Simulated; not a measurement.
The alloy (Na,K)Cl on the rocksalt lattice, x the share of K, all cells relaxed with r2SCAN. Computed values alone, no measurements; non-magnetic cells, some hypothetical.

End members: NaCl (x = 0) with 22.02 Å³ an atom and an HSE06 gap of 6.56 eV (Γ); KCl (x = 1) with 31.10 Å³ and 6.51 eV (Γ). An ordered cell: KNaCl2 (P4/mmm, 4 atoms, x = 0.500).

**Question.** What volume does Vegard's law give at x = 0.500, and how far is the ordered cell from it?

**Answer.** Lengths go as V^(1/3): 2.8029 and 3.1448 Å at the ends, so (1 − x) × 2.8029 + x × 3.1448 = 2.9738 Å and V = 26.30 Å³ an atom. The relaxed cell has 27.20 Å³, +3.4 % from Vegard's value.

**Question.** The HSE06 gap of that cell is 6.11 eV (Γ). What bowing does it imply?

**Answer.** The straight line gives (1 − x) × 6.56 + x × 6.51 = 6.535 eV, so b = (6.535 − 6.11)/(x(1 − x)) = +0.425/0.2500 = 1.70 eV. It belongs to this ordering; a random alloy can bow more or less.

The meshes of the hybrids are coarse, so their gaps aren't converged to the digits shown.

Run times: 13 timed runs behind this (inputs of 2 to 4 atoms) needed 0.66 s to 1.8 min of wall time each (median 5.1 s), on 2 to 4 threads of various Arm Neoverse and Intel Xeon processors. The hosts were shared with other jobs. The program was a development build.
